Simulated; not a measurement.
## Two states of PdF₂

```
Pd F
1.0
     5.01553    0.00000    0.00000
     0.00000    5.01553    0.00000
     0.00000    0.00000    3.29697
Pd F
2 4
Direct
  0.00000 0.00000 0.00000
  0.50000 0.50000 0.50000
  0.30400 0.30400 0.00000
  0.69600 0.69600 0.00000
  0.80400 0.19600 0.50000
  0.19600 0.80400 0.50000
```

The numbers come from plane-wave PAW DFT: r2SCAN, with U_eff = 1.3 eV on Pd d (all-electron-ortho-atomic projectors), 500 eV, 5×5×7 Γ-centred k points, fermi-dirac occupations (width 0.0212 eV). Nothing was relaxed.

State A: Pd1 up, Pd2 down (collinear spin). State B: Pd1 up, Pd2 up (collinear spin).

**Question.** Which state is lower, and how do they differ?

**Answer.** State A is lower by 35.7 meV an atom at zero smearing.

```csv
state,free energy (meV/atom),largest moment in a small sphere (μB),net moment (μB/cell),gap on mesh (eV),pressure (GPa),largest force (eV/Å)
A,0.0,1.39,0.00,2.08,2.7,0.17
B,35.7,1.47,4.00,0.90,3.8,0.07
```

Origin: a known structure type with other elements, at an estimated volume, so it need not be a known compound. Caveats: an odd or shifted mesh can miss the band edges, so this level's true gap may be smaller.

Timing: of two timed runs behind this (inputs of 6 atoms), the shorter took 77 s of wall time and the longer 1.9 min, on one thread (processor not recorded). The program was a development build.
